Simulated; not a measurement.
A simulated pattern of a form of SnGe3. Kinematic powder pattern with Cu Kα radiation (1.5418 Å), neutral-atom form factors and the Lorentz–polarisation factor, no thermal motion; peaks from 8° to 90° over 1 % of the strongest.

```tsv
2θ (°)	d (Å)	I (%)
16.55	5.357	1.8
25.78	3.456	100
26.90	3.314	2.8
29.80	2.998	1.4
34.28	2.616	3.9
42.65	2.120	25
42.77	2.114	50
46.05	1.971	1.6
50.51	1.807	31
50.71	1.800	16
60.33	1.534	1.6
61.90	1.499	7.9
62.26	1.491	4.2
68.20	1.375	6.1
68.37	1.372	12
68.82	1.364	1.1
78.17	1.223	16
78.41	1.220	8.4
83.86	1.154	6.9
84.02	1.152	3.5
84.34	1.148	3.7
```

The cell is a computed one, relaxed with DFT PBE, scalar-relativistic, plane waves, PAW, from a structure search; it needn't be the ground state.

Question: Which cell and structure give it?

Answer: Space group I-42d (No. 122), tetragonal, a = 5.996 Å, c = 11.929 Å. Sn has 4 Ge at 2.68 Å; Ge on a site of symmetry -4 has 4 Ge at 2.51 Å; around Ge on a site of symmetry 2 lie 2 Ge at 2.51 Å and 2 Sn at 2.68 Å.

```cif
data_structure
_symmetry_space_group_name_H-M 'I-42d'
_symmetry_Int_Tables_number 122
_cell_length_a 5.9957
_cell_length_b 5.9957
_cell_length_c 11.9295
_cell_angle_alpha 90.000
_cell_angle_beta 90.000
_cell_angle_gamma 90.000
_cell_volume 428.85
loop_
_atom_site_label
_atom_site_type_symbol
_atom_site_symmetry_multiplicity
_atom_site_Wyckoff_symbol
_atom_site_fract_x
_atom_site_fract_y
_atom_site_fract_z
_atom_site_occupancy
Sn1 Sn 4 a 0.00000 0.00000 0.00000 1
Ge1 Ge 4 b 0.50000 0.00000 0.25000 1
Ge2 Ge 8 d 0.27463 0.75000 0.12500 1
```

This is the computed cell; others can give like lines.

One of the runs behind this, the PBE cell relaxation (8 atoms in its input), took 6.6 min (wall time) on one thread of Arm Neoverse V1, with a peak memory of 0.88 GiB. Command: `dft run input.yaml --threads 1 --pin off --max-ram 2560MiB --backend cpu --events-out ev --progress --plain --runs-dir out`. The host was shared with other jobs. The program was a development build.
